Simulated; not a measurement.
# ThTe (zincblende): how the settings move a single-point run

Aim: see which settings change the result for ThTe (zincblende), by how much, and at what cost.

Program: an electronic-structure code. Level of theory: reference: DFT PBE, scalar-relativistic, plane waves, PAW. These are calculated values, not measurements.

1 further run of the same task is left out (it didn't finish).

## (1) The starting structure

It takes space group F-43m (No. 216, cubic). The conventional cell has a = 7.076 Å, b = 7.076 Å, c = 7.076 Å, α = 90.00°, β = 90.00°, γ = 90.00°. Th (site symmetry -43m) has 4 Te at 3.06 Å as nearest neighbours. Te (site symmetry -43m) has 4 Th at 3.06 Å as nearest neighbours.

As a file:

```cif
data_structure
_symmetry_space_group_name_H-M 'P 1'
_symmetry_Int_Tables_number 1
_cell_length_a 5.0038
_cell_length_b 5.0038
_cell_length_c 5.0038
_cell_angle_alpha 60.000
_cell_angle_beta 60.000
_cell_angle_gamma 60.000
_cell_volume 88.59
loop_
_atom_site_label
_atom_site_type_symbol
_atom_site_fract_x
_atom_site_fract_y
_atom_site_fract_z
_atom_site_occupancy
Th1 Th 0.00000 0.00000 0.00000 1
Te1 Te 0.25000 0.25000 0.25000 1
```

## (2) Reference

Contents of input.yaml:

```yaml
crystal:
  lattice:
    - [0.0, 3.5382096368, 3.5382096368]
    - [3.5382096368, 0.0, 3.5382096368]
    - [3.5382096368, 3.5382096368, 0.0]
  atoms:
    - { symbol: Th, position: [0.0, 0.0, 0.0] }
    - { symbol: Te, position: [0.25, 0.25, 0.25] }
basis:
  ecutwfc: 420
  ecutrho_ratio: 4
kpoints:
  mp_grid: { grid: [8, 8, 8] }
hamiltonian:
  xc: pbe
scf:
  occupations: { method: gaussian, width: 0.05 }
output:
  forces: true
  stress: true
  eigenvalues: true
```

Launch:

```sh
dft run input.yaml --threads 2 --pin off --max-ram 3072MiB --backend cpu --events-out ev --progress --plain --runs-dir out
```

## (3) Changed: occupations.method tetrahedron_uncorrected, width left out

input.yaml: that of step 2 with these lines changed.

```diff
@@ -16,3 +16,3 @@
 scf:
-  occupations: { method: gaussian, width: 0.05 }
+  occupations: { method: tetrahedron_uncorrected }
 output:
@@ -20,2 +20,5 @@
   stress: true
-  eigenvalues: true
+  write_density: true
+  write_potential: true
+  elf: true
+  volumetric_format: npy
```

## (4) Variant: ecutwfc 450 eV

input.yaml: that of step 2 with these lines changed.

```diff
@@ -9,3 +9,3 @@
 basis:
-  ecutwfc: 420
+  ecutwfc: "450 eV"
   ecutrho_ratio: 4
@@ -20,2 +20 @@
   stress: true
-  eigenvalues: true
```

## (5) Variant: ecutwfc 58.8 Ry

input.yaml: that of step 2 with these lines changed.

```diff
@@ -9,3 +9,3 @@
 basis:
-  ecutwfc: 420
+  ecutwfc: "58.8 Ry"
   ecutrho_ratio: 4
@@ -20,2 +20,5 @@
   stress: true
-  eigenvalues: true
+  write_density: true
+  write_potential: true
+  elf: true
+  volumetric_format: npy
```

## (6) Changing settings: pseudopotentials.kind nc, dispersion d4

input.yaml: that of step 2 with these lines changed.

```diff
@@ -15,2 +15,4 @@
   xc: pbe
+  pseudopotentials: { kind: nc }
+  dispersion: d4
 scf:
@@ -20,2 +22,5 @@
   stress: true
-  eigenvalues: true
+  write_density: true
+  write_potential: true
+  elf: true
+  volumetric_format: npy
```

What does the calculation give? Wanted: for each run, ending; energy change; pressure; gap; force.

The runs gave:

| run | ending | energy change | pressure (GPa) | gap (eV) | force (eV/Å) | cycles | time |
| --- | --- | --- | --- | --- | --- | --- | --- |
| reference | converged | 0 | 0.0 | 0.00 | 0.00 | 8 | 1.4 s |
| 1: occupations.method tetrahedron_uncorrected, width left out | converged | +2.7 meV/atom (σ→0) | 0.0 | 0.00 | 0.00 | 9 | 1.6 s |
| 2: ecutwfc 450 eV | converged | -0.4 meV/atom | 0.0 | 0.00 | 0.00 | 8 | 1.4 s |
| 3: ecutwfc 58.8 Ry | converged | -1.1 meV/atom | 0.0 | 0.00 | 0.00 | 8 | 4.1 s |
| 4: pseudopotentials.kind nc, dispersion d4 | converged | not comparable | -1.7 | 0.00 | 0.00 | 7 | 2.2 s |

Times don't compare one to one where runs were asked for different outputs or read a saved state (see the inputs); cycles may leave out searches for a lower state.

Residual by cycle in the longest SCF loop of each run; runs are numbered as in the table. The quantity is the density residual dr2, in eV.

```
cycle  reference    run 1   run 2    run 3    run 4
    1     0.0391   0.0394  0.0391    0.039     33.5
    2    0.00392  0.00806  0.0039  0.00334    0.533
    3    0.00111   0.0016  0.0011  0.00106   0.0212
    4     2.2e-4   3.0e-4  2.2e-4   2.3e-4  0.00222
    5     1.7e-5   8.2e-5  1.7e-5   1.8e-5   9.8e-5
    6     1.1e-6   1.2e-5  1.1e-6   8.2e-7   2.0e-6
    7     1.4e-7   9.8e-7  1.4e-7   1.0e-7   7.5e-8
    8     5.9e-9   1.9e-7  6.1e-9   9.1e-9        -
    9          -   1.6e-8       -        -        -
```

**Reading.** Run 4 ran under the cutoff that the potentials recommend, as the log warns, so basis error is mixed into its values, and swamps them where the cutoff is far short.

Run times: 5 timed runs behind this (inputs of 2 atoms) took 1.4 to 4.1 s of wall time each (median 1.6 s), on 2 threads of Intel Xeon 6975P-C (Granite Rapids). Of these: PBE single point, 1.4 s. The hosts were shared with other jobs. The program was a development build.
